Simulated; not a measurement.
Level of theory: DFT PBE, scalar-relativistic, plane waves, PAW. Cutoff 420 eV, Γ-centred meshes of about 0.25 Å⁻¹ or finer for metals and 0.3 Å⁻¹ for insulators (2π included), Gaussian smearing. No spin polarisation.

All energies are static (0 K, no zero-point motion).

Two relaxed structures of InGaSe:

A.

```
In Ga Se
1.0
     4.05407    0.00000    0.00000
    -2.02703    3.51092    0.00000
     0.00000    0.00000    5.35689
In Ga Se
1 1 1
Direct
  0.33333 0.66667 0.33963
  0.66667 0.33333 0.71284
  0.00000 0.00000 0.98752
```

B.

```
In Ga Se
1.0
     4.20279    0.00000    0.00000
     0.00000    4.20279    0.00000
     0.00000    0.00000    8.58721
In Ga Se
2 2 2
Cartesian
  2.1014 0.0000 2.7902
  0.0000 2.1014 5.7970
  0.0000 2.1014 0.1547
  2.1014 0.0000 8.4325
  0.0000 2.1014 2.7605
  2.1014 0.0000 5.8267
```

Question: Which form is favoured at zero pressure, and by what margin per atom?

Answer: A is lower, by 58 meV/atom. A has space group P3m1 (No. 156), 25.4 Å³/atom and no gap on its mesh; B has space group P4/nmm (No. 129), 25.3 Å³/atom and no gap. Counting Se atoms around Ga and In (those within 1.25 times the shortest such distance or 1.15 times the sum of covalent radii, 1.27 where that leaves under three), A has In 3, Ga 3 and B has In 5, Ga 1. In A, around In lie 3 Se at 3.01 Å and 3 Ga at 3.08 Å; Ga has 3 Se at 2.76 Å and 3 In at 3.08 Å; Se is surrounded by 3 Ga at 2.76 Å and 3 In at 3.01 Å. In B, around In lie 1 Ga at 2.94 Å and 5 Se at 2.97–3.04 Å; Ga is surrounded by 1 Se at 2.61 Å, 1 In at 2.94 Å and 4 Ga at 2.99 Å; around Se lie 1 Ga at 2.61 Å and 5 In at 2.97–3.04 Å. Both come from trial cells of a structure search.

With atoms moved at random, A came back. B had no clear such test and can be a saddle point.

Wall times, where recorded: PBE cell relaxation (2 runs, 3 to 6 atoms), 1.8 to 2.2 min each on one thread; PBE phonon run, 2.6 min on 3 threads. They ran on Intel Xeon 6975P-C (Granite Rapids). Launch command of the longest: `dft run input.yaml --threads 3 --pin off --max-ram 7680MiB --backend cpu --events-out ev --progress --plain --runs-dir out`. This isn't a like-for-like benchmark. The hosts were shared with other jobs. The program was a development build.
